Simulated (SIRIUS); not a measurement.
# ZrO in SIRIUS: the effect of functional

ZrO:

```
CELL_PARAMETERS angstrom
1.82664 -2.91885 0.00000
1.82664 2.91885 0.00000
0.00000 0.00000 2.61994
ATOMIC_POSITIONS crystal
Zr 0.00000 0.00000 0.00000
O 0.50000 0.50000 0.00000
```

The cell was built by a generator and needn't be a form met in nature.

Alike in all runs:

```yaml
Program: SIRIUS 7.10.0
Task: single point
Potentials_or_basis: PseudoDojo 0.4.1 PBE standard (scalar relativistic)
Cutoff: 1152 eV
Density_cutoff: 4606 eV
k_mesh: 6 × 6 × 7
Occupations: fermi-dirac, width 0.05 eV
Spin: no spin polarisation
```

```tsv
functional	pressure (GPa)
LDA	57.3
PBEsol	60.4
RPBE	68.7
revPBE	?
BLYP	72.9
PW91	65.8
AM05	60.2
PW86PBE	71.8
SG4	60.2
HLE16	26.5
```

**Question.** What does the run with functional revPBE give?

**Answer.** Pressure 67.9 GPa.

Caveats: the potentials were made for another functional, which shifts forces and pressure; the pressure on the cell as given is tens of GPa (some runs); the potentials were made for a functional far from this one (some runs).

Runs at the PBE level aren't shown here.

Run times: 10 timed runs behind this (inputs of 2 atoms) took 51 to 58 s of wall time each (median 52 s), on one thread of Arm Neoverse V1. For example: SG4 single point, 51 s; HLE16 single point, 58 s. The times give a sense of scale, and aren't a controlled comparison. The hosts were shared, so the times are rough.
